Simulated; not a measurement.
An input:

```yaml
crystal:
  lattice:
    - [-1.5565618034, 1.5565618034, 1.5565618034]
    - [1.5565618034, -1.5565618034, 1.5565618034]
    - [1.5565618034, 1.5565618034, -1.5565618034]
  atoms:
    - { symbol: Mo, position: [0.0, 0.0, 0.0] }
hamiltonian:
  xc: lda
  pseudopotentials:
    kind: paw
    paw:
      Mo: "pseudopotentials/Mo.paw"
basis:
  ecutwfc: 420
  fft_grid_basis: typed
kpoints:
  mp_grid: { grid: [23, 23, 23], shift: [0, 0, 0] }
magnetization:
  spin_polarized: false
scf:
  occupations: { method: fermi_dirac, width: 0.1 }
```

and its output:

```
Warning: the record states the generating functional pbe (its physics header spells it `PBE`), which answers neither for hamiltonian.xc's functional nor for the lda family's — results may be inconsistent (PPs are generated against a specific XC)
Engine: dft, x86_64-unknown-linux-gnu
Pseudopotentials: kind: paw
Pseudopotential: Mo, paw, valence charge 14, recommended cutoff 420 eV (normal) 
Functional definition: SPW92
  exchange = slater_x
  correlation = pw_c
Crystal: 1 atoms, lattice volume = 15.085 Å³
Basis set: ecut = 420 eV, 321 PW (Γ)
Bands: 11, of which v1, the nominal top of the filled ones, is band 7 counted from 1 (6 counted from 0)
Symmetry: 48 space group operations
Space group: Im-3m (ITA 229), of the structure as read, at distance tolerance 2.5e-5 Å
k-points: 364 of 12167
Non-local potential: Mo, projectors of the file, l = 0: 3, l = 1: 2, l = 2: 2, l = 3: 1
PAW form: soft (Blöchl's): semilocal exchange-correlation on the pseudo side does not see the compensation charge
PAW frozen core: Mo, regenerated for the run's functional, and the local potential with it (the file was generated under x = pbe(κ = 0.804, μ = 0.2195149727645171), c = pbe(β = 0.06672455060314922))
PAW one-centre angular grid: Mo, 590 points (default); XC on 64 Gauss nodes
Initial density: superposition of atomic densities (neutral atoms: chi_scale 0, normalization atom), corrected by the library's trained network
Initial wavefunctions: pseudopotential atomic-orbital guess
Functional: x = slater, c = lda
SCF iter   1: F=—  HF=-4842.871648 eV  |F-HF|=—  |Δ(HF+E_count)|=         —  Δρ=7.49e-3  dr2=1.95e-3  ethr=1.77e-3  ⟨swp⟩=5.0  Hψ=23506  notcnv=0
SCF iter   2: F=—  HF=-4842.871195 eV  |F-HF|=—  |Δ(HF+E_count)|=   4.52e-4  Δρ=3.65e-3  dr2=4.22e-4  ethr=1.40e-5  ⟨swp⟩=1.9  Hψ=7636  notcnv=0
SCF iter   3: F=—  HF=-4842.871132 eV  |F-HF|=—  |Δ(HF+E_count)|=   6.27e-5  Δρ=5.45e-4  dr2=3.42e-5  ethr=3.02e-6  ⟨swp⟩=3.0  Hψ=6542  notcnv=0
SCF iter   4: F=—  HF=-4842.871118 eV  |F-HF|=—  |Δ(HF+E_count)|=   1.45e-5  Δρ=1.01e-4  dr2=5.87e-7  ethr=2.44e-7  ⟨swp⟩=2.0  Hψ=5824  notcnv=0
SCF iter   5: F=—  HF=-4842.871118 eV  |F-HF|=—  |Δ(HF+E_count)|=   5.16e-8  Δρ=5.24e-5  dr2=1.58e-7  ethr=4.19e-9  ⟨swp⟩=2.0  Hψ=6561  notcnv=0
SCF iter   6: F=-4842.871118 eV  HF=-4842.871118 eV  |F-HF|=1.06e-8  |Δ(HF+E_count)|=   6.77e-8  Δρ=1.65e-5  dr2=1.40e-8  ethr=7.14e-10  ⟨swp⟩=2.0  Hψ=8016  notcnv=0
SCF 1 converged in 6 iterations: F = -4842.871118 eV  dr2 = 1.40e-8
SCF converged after 6 iterations
Free energy (F): -4842.871118 eV
Harris-Foulkes:  -4842.871118 eV  (|F-HF|=1.06e-8)
Internal energy: -4842.851695 eV  (E = F + TS)
E sigma→0 (E₀):  -4842.861407 eV
Entropy (-TS):   -0.019422 eV (-19.422 meV/atom)
Fermi energy:    21.707071 eV
--- Per-component energies (eV) ---
  E_band       = -46.264246
  E_kinetic    = 442.798485
  E_local      = -763.711629  (includes V_loc(G=0)·N_el)
  E_nonlocal   = 147.863456
  E_hartree    = 251.913222
  E_xc         = -183.020077
  E_vxc        = -229.444109  (∫ρ·V_xc dr)
  E_paw        = -3089.519463  (= ΣΔE_a)
  E_vpaw       = -147.594393  (= ΣTr[D̂ρ^β])
  E_aug_tail   = 0.000032  (compensation charges beyond the density's cutoff)
  E_ewald      = -1649.648538
  E_core_change = 0.472816  (= ΣΔE_core)
  E_smearing   = -0.019422  (= −TS)
  E_closure    = 0.000000  (closes the sum)
  Σ components = -4842.871118   (vs F -4842.871118, Δ=0.00e0)
```

The run behind this took 4.9 s of wall time on one thread (processor not recorded). The program was a development build.
